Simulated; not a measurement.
## LuTe (rocksalt structure)

Method: PBE with spin–orbit coupling; two-component spinors; PAW, 420 eV, 10×10×10 k-mesh, Gaussian smearing of 0.05 eV. The datasets are the program's generated set soft_2.

```
CELL_PARAMETERS angstrom
0.00000 3.02123 3.02123
3.02123 0.00000 3.02123
3.02123 3.02123 0.00000
ATOMIC_POSITIONS crystal
Lu 0.50000 0.50000 0.50000
Te 0.00000 0.00000 0.00000
```

The start was a prototype's sites filled with these elements; the Crystallography Open Database holds the compound in this structure.

The cell has space group Fm-3m (read at 0.01 Å). In it the stress is 0.00, 0.00, 0.00, 0.00, 0.00, 0.00 GPa and the largest force component 0.000 eV/Å. Each change below starts from this cell, without further relaxation. Stress is in GPa, positive in compression, in the order xx, yy, zz, yz, xz, xy; energies are counted from the cell above and are free energies with the smearing's entropy, which match forces and stress in a metal.

Q: What happens when atom 2 (Te) is moved by 0.02 Å along z?

A: The energy changes by 1.1 meV per cell, and the force on it along the shift is -0.107 eV/Å (−F/u = 5.35 eV/Å²). Stress: 0.00, 0.00, 0.04, 0.00, 0.00, 0.00.
| atom | Fx (eV/Å) | Fy | Fz |
| --- | --- | --- | --- |
| Lu1 | 0.000 | 0.000 | 0.107 |
| Te2 | 0.000 | 0.000 | -0.107 |
In a harmonic crystal the energy would rise by −½F·u = ½ × 5.35 × 0.02² eV = 1.1 meV, which matches.

Q: A single strain component, atoms carried along, gave the stress 1.68, 0.16, 0.16, 0.00, 0.00, 0.00. Which component, and about how large?

A: An engineering strain of -1 % in xx; the energy changes by 2.8 meV per cell. The relaxed cell is 4 % larger in volume than the cell of this structure in the Crystallography Open Database (26.48 Å³/atom, 1964).

Cost: 3 timed runs behind this (inputs of 2 atoms) took 15 to 36 s of wall time each, on 4 threads of Arm Neoverse V2. Launch command: `dft run input.yaml --threads 4 --pin off --max-ram 8192MiB --backend cpu --events-out ev --progress --plain --runs-dir out`. The hosts were shared with other jobs. The program was a development build.
